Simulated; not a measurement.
# LaBr3 (BiF3 type): other levels of theory at one geometry

The task here is to estimate one member of a computed series from the others.

Computed with an electronic-structure code (DFT at several levels, plane waves, PAW, unless a step's input says otherwise).

1 further run of the same task is left out (it didn't finish). Runs told in other sessions of the task aren't counted.

## The starting structure

Symmetry: Fm-3m, No. 225, cubic system. The conventional cell has a = 7.583 Å, b = 7.583 Å, c = 7.583 Å, α = 90.00°, β = 90.00°, γ = 90.00°. Around La (site symmetry m-3m) lie 8 Br at 3.28 Å. Br (site symmetry m-3m) is surrounded by 8 Br at 3.28 Å. Br (site symmetry -43m) has 4 La at 3.28 Å and 4 Br at 3.28 Å in its first shell of neighbours.

Structure file:

```cif
data_structure
_symmetry_space_group_name_H-M 'Fm-3m'
_symmetry_Int_Tables_number 225
_cell_length_a 7.5829
_cell_length_b 7.5829
_cell_length_c 7.5829
_cell_angle_alpha 90.000
_cell_angle_beta 90.000
_cell_angle_gamma 90.000
_cell_volume 436.03
loop_
_atom_site_label
_atom_site_type_symbol
_atom_site_symmetry_multiplicity
_atom_site_Wyckoff_symbol
_atom_site_fract_x
_atom_site_fract_y
_atom_site_fract_z
_atom_site_occupancy
La1 La 4 a 0.00000 0.00000 0.00000 1
Br1 Br 4 b 0.50000 0.00000 0.00000 1
Br2 Br 8 c 0.25000 0.75000 0.75000 1
```

This cell comes from an earlier session at PBE: 27.252 Å³/atom at -0.01 GPa, on a 8×8×8 mesh, gap on the mesh 1.79 eV.

Levels to run: PBE+SOC; r²SCAN; PBEsol; LDA; HSE06. Hardware: 2 threads of Arm Neoverse V2, shared host.

The first run:

The input, input.yaml:

```yaml
crystal:
  lattice:
    - [0.0, 3.7914691602, 3.7914691602]
    - [3.7914691602, 0.0, 3.7914691602]
    - [3.7914691602, 3.7914691602, 0.0]
  atoms:
    - { symbol: La, position: [0.0, 0.0, 0.0] }
    - { symbol: Br, position: [0.5, 0.5, 0.5] }
    - { symbol: Br, position: [0.25, 0.25, 0.25] }
    - { symbol: Br, position: [0.75, 0.75, 0.75] }
basis:
  ecutwfc: 420
  ecutrho_ratio: 4
kpoints:
  mp_grid: { grid: [8, 8, 8] }
hamiltonian:
  xc: pbe
scf:
  occupations: { method: gaussian, width: 0.05 }
output:
  forces: true
  stress: true
  eigenvalues: true
  populations: true
  hubbard: { sites: [{ species: La, l: f }] }
  dos: { projected: true, de: 0.02 }
  write_density: true
  write_potential: true
  elf: true
  volumetric_format: npy
magnetization:
  noncollinear: true
  spin_orbit: true
```

Run with:

```console
$ dft run input.yaml --threads 2 --pin off --max-ram 2662MiB --backend cpu --events-out ev --progress --plain --runs-dir out
```

Steps of the session up to this table: PBE+SOC; r²SCAN; PBEsol; LDA; HSE06.

One of the session's tables, all rows but one given; the rest of the session is left out.

| level | gap on the mesh (eV) | pressure (GPa) |
| --- | --- | --- |
| PBE | 1.79 | 0.0 |
| LDA | 1.75 | -4.7 |
| PBEsol | ? | ? |
| PBE+SOC | 1.67 | 0.0 |
| r²SCAN | 2.16 | -0.3 |
| HSE06 | 2.86 | -0.9 |

Q: Estimate the row for PBEsol from the others.

The run gave: gap on the mesh (eV): 1.81; pressure (GPa): -3.0. In the column «gap on the mesh (eV)» it lies between PBE (1.79) and r²SCAN (2.16).

The pressure runs from -4.7 GPa (LDA) to 0.0 GPa (PBE+SOC); a negative pressure means that level wants a smaller cell, a positive one a larger cell. The gap is widest with HSE06 (2.86 eV) and narrowest with PBE+SOC (1.67 eV). Total energies of different levels have different zeros and can't be compared.

To keep in mind: Warnings in the runs' records: stress scf threshold loose, stress exchange threshold loose.

Wall times with 4 atoms in the input: LDA single point, 2.4 s; PBEsol single point, 2.6 s; r2SCAN single point, 6.6 s; PBE single point, 15 s; HSE06 single point, 23 s; PBE single point with spin-orbit coupling, 29 s. They ran on 2 threads of Arm Neoverse V2. The times give a sense of scale, and aren't a controlled comparison. The machines were shared, and the program was a development build.
